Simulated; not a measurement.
The calculation used an electronic-structure code, DFT PBE, scalar-relativistic, plane waves, PAW. All cells share a 420 eV cutoff and Γ-centred k meshes spaced about 0.3 Å⁻¹ or finer (0.25 for metals, 2π included). These runs have no spin polarisation.

Temperature and zero-point effects are left out.

Compare these two cells of TiRuN2, each relaxed at this level.

A.

```xyz
4
Lattice="3.2466 0.0000 0.0000 0.0000 3.2466 0.0000 0.0000 0.0000 4.5391" Properties=species:S:1:pos:R:3 pbc="T T T"
Ti    0.0000    0.0000    0.0000
Ru    1.6233    1.6233    2.2695
N     1.6233    0.0000    3.4307
N     0.0000    1.6233    1.1083
```

B.

```xyz
4
Lattice="3.0898 0.0000 0.0000 -1.5449 2.6759 0.0000 0.0000 0.0000 5.2217" Properties=species:S:1:pos:R:3 pbc="T T T"
Ti    0.0000    0.0000    5.0198
Ru    0.0000    1.7839    2.0948
N     0.0000    1.7839    4.1108
N     1.5449    0.8920    1.1605
```

Task: Which would you expect to be lower, and how large is the difference?

Result: B is lower, by 54 meV/atom. A has Ti and Ru ordered on zinc blende sites, space group P-4m2 (No. 115), 12.0 Å³/atom and no gap on its mesh; B has space group P3m1 (No. 156), 10.8 Å³/atom and no gap. Counting N atoms around Ru and Ti (those within 1.25 times the shortest such distance or 1.15 times the sum of covalent radii; a plus sign parts nearer from farther groups), A has Ti 4, Ru 4 and B has Ti 3+3, Ru 4. The denser one is the lower, and pressure would at first widen the difference. In A, around Ti lie 4 N at 1.97 Å, 8 Ru at 3.23 Å and 4 Ti at 3.25 Å; Ru is surrounded by 4 N at 2.00 Å, 8 Ti at 3.23 Å and 4 Ru at 3.25 Å; N has 2 Ti at 1.97 Å and 2 Ru at 2.00 Å. In B, Ti is surrounded by 3 N at 2.00 Å, 3 N at 2.24 Å and 3 Ru at 2.91 Å; around Ru lie 4 N at 2.01–2.02 Å and 3 Ti at 2.91 Å; around N on its first site lie 3 Ti at 2.00 Å and 1 Ru at 2.02 Å; 1 more site not described. Both come from trial cells of a structure search.

Trial moments fell under 0.15 μB along the way in P-4m2 and P3m1; another start might hold them. With atoms moved at random, A and B came back.

Wall-clock times, where recorded: PBE cell relaxation (4 runs, 4 atoms), 39 s to 1.8 min each on one thread; PBE phonon run, 7.9 min on 3 threads. They ran on Intel Xeon at 2.7 GHz. Launch command of the longest: `dft run input.yaml --threads 3 --pin off --max-ram 7680MiB --backend cpu --events-out ev --progress --plain --runs-dir out`. The times give a sense of scale, and aren't a controlled comparison. The hosts were shared, and the program was a development build.
